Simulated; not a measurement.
Computed with DFT PBE, scalar-relativistic, plane waves, PAW. All cells share a 420 eV cutoff and Γ-centred k meshes spaced about 0.3 Å⁻¹ or finer (0.25 for metals, 2π included). No spin polarisation in the final relaxations.

Each of these unrelaxed guesses is relaxed in cell and atoms within its symmetry. A guess keeps its type if space group and coordination stay and the shape of the cell changes little (axis ratios within about 15 %, angles within 6°); the volume may change.

1. Pd4Pt

Space group P-3m1 (No. 164). a = 3.423 Å, b = 3.423 Å, c = 7.575 Å, α = 90.00°, β = 90.00°, γ = 120.00°
```tsv
atom	site	symmetry	x	y	z
Pd	2c	3m.	0.0000	0.0000	0.1375
Pd	2d	3m.	0.3333	0.6667	0.6745
Pt	1b	-3m.	0.0000	0.0000	0.5000
```

2. Hf4C

Space group P-3m1 (No. 164). a = 3.200 Å, b = 3.200 Å, c = 10.000 Å, α = 90.00°, β = 90.00°, γ = 120.00°
```tsv
atom	site	symmetry	x	y	z
Hf	2d	3m.	0.6667	0.3333	0.8750
Hf	2d	3m.	0.6667	0.3333	0.3750
C	1a	-3m.	0.0000	0.0000	0.0000
```

3. Hf5F2

Space group R-3m:H (No. 166). a = 3.250 Å, b = 3.250 Å, c = 39.500 Å, α = 90.00°, β = 90.00°, γ = 120.00°
| atom | site | symmetry | x | y | z |
| --- | --- | --- | --- | --- | --- |
| Hf | 6c | 3m | 0.0000 | 0.0000 | 0.2000 |
| Hf | 6c | 3m | 0.3333 | 0.6667 | 0.2667 |
| Hf | 3a | -3m | 0.0000 | 0.0000 | 0.0000 |
| F | 6c | 3m | 0.6667 | 0.3333 | 0.1863 |

4. Zn4Te3O

Space group P-4m2 (No. 115). a = 4.000 Å, b = 4.000 Å, c = 11.500 Å, α = 90.00°, β = 90.00°, γ = 90.00°
| atom | site | symmetry | x | y | z |
| --- | --- | --- | --- | --- | --- |
| Zn | 2g | 2mm. | 0.0000 | 0.5000 | 0.0700 |
| Zn | 2g | 2mm. | 0.5000 | 0.0000 | 0.3600 |
| Te | 2f | 2mm. | 0.5000 | 0.5000 | 0.2200 |
| Te | 1d | -4m2 | 0.0000 | 0.0000 | 0.5000 |
| O | 1a | -4m2 | 0.0000 | 0.0000 | 0.0000 |

Question: Which keep their type?

Answer: Guesses 2 and 4 keep their type.

| guess | kept | start group | end group | V start (Å³/atom) | V end | b/a and c/a, end over start | nearest neighbours start | nearest neighbours end |
| --- | --- | --- | --- | --- | --- | --- | --- | --- |
| 1 | no | P-3m1 | P-3m1 | 15.4 | 15.7 | 1.00, 1.95 | Pd 1/6, Pt 6 | Pd 10/12, Pt 12 |
| 2 | yes | P-3m1 | P-3m1 | 17.7 | 18.9 | 1.00, 1.02 | C 6, Hf 3/12 | C 6, Hf 3/12 |
| 3 | no | R-3m | R-3m | 17.2 | 19.9 | 1.00, 1.21 | F 4, Hf 4/12/15 | F 3, Hf 3/12 |
| 4 | yes | P-4m2 | P-4m2 | 23.0 | 24.0 | 1.00, 0.94 | O 4, Te 4, Zn 2/4 | O 4, Te 4, Zn 2/4 |

Neighbours count within 15 % of an atom's shortest distance; end groups are read at 0.02 Å (0.05 Å in metals).

No dispersion correction is applied, so the spacing and binding between layers, chains or molecules are poorly described (Hf5F2 R-3m). These runs have no spin–orbit coupling, which can matter for Hf, Pt and Te. With atoms moved at random, Pd4Pt P-3m1 (by 55 meV/atom) and Zn4Te3O P-4m2 (by 15 meV/atom) fell into a lower structure; Hf4C P-3m1 came back. Without a clear test, and held by symmetry: Hf5F2 R-3m.

In counts of neighbours, a slash parts the counts of unlike sites.

Cost: 8 of the runs behind this (inputs of 5 to 8 atoms; 1 unconverged or failed) lasted 9.2 s to 8.9 min of wall time each (median 63 s), on one thread of Intel Xeon 6975P-C (Granite Rapids) or Intel Xeon Platinum 8488C (Sapphire Rapids). Launch command: `dft run input.yaml --threads 1 --pin off --max-ram 2560MiB --backend cpu --events-out ev --progress --plain --runs-dir out`. The hosts were shared, so the times are rough. The program was a development build.
